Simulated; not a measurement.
An input:

```yaml
crystal:
  lattice:
    - [2.5080938455, 0.0, 0.0]
    - [0.0, 2.5080938455, 0.0]
    - [0.0, 0.0, 2.5080938455]
  atoms:
    - { symbol: Ir, position: [0.0, 0.0, 0.0] }
hamiltonian:
  xc: blyp
  pseudopotentials:
    kind: paw
    paw:
      Ir: "pseudopotentials/Ir.paw"
basis:
  ecutwfc: 420
  fft_grid_basis: typed
kpoints:
  mp_grid: { grid: [13, 13, 13], shift: [0, 0, 0] }
magnetization:
  spin_polarized: false
scf:
  occupations: { method: fermi_dirac, width: 0.1 }
  lower_state_search: "off"
output:
  stress: true
  write_density: true
  write_potential: true
  elf: true
  volumetric_format: npy
```

Terminal output

```
Engine: dft, aarch64-unknown-linux-gnu
Pseudopotentials: kind: paw
Pseudopotential: Ir, paw, valence charge 17, recommended cutoff 420 eV (normal) 
Functional definition: BLYP
  parameter beta = 0.0042
  parameter a = 0.04918
  parameter b = 0.132
  parameter c = 0.2533
  parameter d = 0.349
  exchange = b88_x(beta = beta)
  correlation = lyp_c(a = a, b = b, c = c, d = d)
Crystal: 1 atoms, lattice volume = 15.777 Å³
Basis set: ecut = 420 eV, 305 PW (Γ), exchange–correlation on 36×36×36 points (8 copies of the dense FFT grid, shifted against one another)
Bands: 13, of which v1, the nominal top of the filled ones, is band 9 counted from 1 (8 counted from 0)
Symmetry: 48 space group operations
Space group: Pm-3m (ITA 221), of the structure as read, at distance tolerance 2.5e-5 Å
k-points: 84 of 2197
Non-local potential: Ir, projectors of the file, l = 0: 3, l = 1: 2, l = 2: 2, l = 3: 1
PAW form: soft (Blöchl's): semilocal exchange-correlation on the pseudo side does not see the compensation charge
PAW frozen core: Ir, regenerated for the run's functional, and the local potential with it (the file was generated under x = pbe(κ = 0.804, μ = 0.2195149727645171), c = pbe(β = 0.06672455060314922))
PAW one-centre angular grid: Ir, 590 points (default); XC on 64 Gauss nodes
Initial density: superposition of atomic densities (neutral atoms: chi_scale 0, normalization atom), corrected by the library's trained network
Initial wavefunctions: pseudopotential atomic-orbital guess
Functional: x = b88, c = lyp
SCF iter   1: F=—  HF=-11959.855369 eV  |F-HF|=—  |Δ(HF+E_count)|=         —  Δρ=1.15e-2  dr2=2.40e-2  ethr=1.77e-3  ⟨swp⟩=5.0  Hψ=5956  notcnv=0
SCF iter   2: F=—  HF=-11959.850384 eV  |F-HF|=—  |Δ(HF+E_count)|=   4.99e-3  Δρ=6.29e-3  dr2=6.91e-3  ethr=1.41e-4  ⟨swp⟩=1.0  Hψ=1764  notcnv=0
SCF iter   3: F=—  HF=-11959.848512 eV  |F-HF|=—  |Δ(HF+E_count)|=   1.87e-3  Δρ=5.51e-4  dr2=4.43e-5  ethr=4.07e-5  ⟨swp⟩=2.3  Hψ=1383  notcnv=0
SCF iter   4: F=—  HF=-11959.848550 eV  |F-HF|=—  |Δ(HF+E_count)|=   3.83e-5  Δρ=1.23e-4  dr2=1.78e-6  ethr=2.61e-7  ⟨swp⟩=2.0  Hψ=1462  notcnv=0
iter 5 did not close the SCF: its close was put off for the readings that it lacked (scf_convergence_deferred on its scf_iter line)
SCF iter   5: F=-11959.848550 eV  HF=-11959.848550 eV  |F-HF|=2.31e-9  |Δ(HF+E_count)|=   1.14e-7  Δρ=6.05e-6  dr2=1.90e-9  ethr=1.05e-8  ⟨swp⟩=2.2  Hψ=1509  notcnv=0  defer=1
SCF iter   6: F=-11959.848550 eV  HF=-11959.848550 eV  |F-HF|=4.37e-11  |Δ(HF+E_count)|=   3.57e-9  Δρ=7.72e-7  dr2=4.46e-11  ethr=1.12e-11  ⟨swp⟩=4.6  Hψ=5584  notcnv=0
SCF 1 converged in 6 iterations: F = -11959.848550 eV  dr2 = 4.46e-11
SCF converged after 6 iterations
Free energy (F): -11959.848550 eV
Harris-Foulkes:  -11959.848550 eV  (|F-HF|=4.37e-11)
Internal energy: -11959.798709 eV  (E = F + TS)
E sigma→0 (E₀):  -11959.823629 eV
Entropy (-TS):   -0.049841 eV (-49.841 meV/atom)
Fermi energy:    22.837251 eV
--- Per-component energies (eV) ---
  E_band       = -122.628235
  E_kinetic    = 626.061730
  E_local      = -1280.252319  (includes V_loc(G=0)·N_el)
  E_nonlocal   = 74.082912
  E_hartree    = 492.185296
  E_xc         = -264.237500
  E_vxc        = -294.838595  (∫ρ·V_xc dr)
  E_paw        = -9253.928439  (= ΣΔE_a)
  E_vpaw       = -232.052426  (= ΣTr[D̂ρ^β])
  E_aug_tail   = 0.000043  (compensation charges beyond the density's cutoff)
  E_ewald      = -2353.860585
  E_core_change = 0.150151  (= ΣΔE_core)
  E_smearing   = -0.049841  (= −TS)
  E_closure    = 0.000000  (closes the sum)
  Σ components = -11959.848550   (vs F -11959.848550, Δ=0.00e0)
--- Stress (GPa, compression-positive) ---
       36.538491       0.000000       0.000000
        0.000000      36.538491       0.000000
        0.000000       0.000000      36.538491
  P = ⅓ Tr σ = 36.5385 GPa (365.385 kbar)
--- Band table (eV; the first three rows and the last of 84) ---
  k-point 0: bands = ["-69.4484", "-25.8969", "-25.8969", "-25.8969", "13.2832", "16.3248", "16.3248", "24.3192", "24.3192", "24.3192", "38.7421", "38.7421", "38.7421"]
  k-point 1: bands = ["-69.4448", "-25.9526", "-25.8923", "-25.8923", "13.4793", "16.3663", "16.5253", "24.0882", "24.0882", "24.3368", "37.6446", "39.1153", "39.1153"]
  k-point 2: bands = ["-69.4346", "-26.1053", "-25.8795", "-25.8795", "13.9994", "16.4831", "17.1486", "23.4969", "23.4969", "24.3858", "35.5067", "40.1108", "40.1108"]
  k-point 83: bands = ["-69.2618", "-26.6007", "-26.5993", "-26.5993", "17.1751", "17.2482", "17.2482", "26.4900", "26.4900", "32.3356", "33.4409", "34.6776", "34.6776"]
```

Cost: the BLYP equation of state behind this took 0.79 s of wall time on 2 threads of Arm Neoverse V2. The host was shared, and the program was a development build.
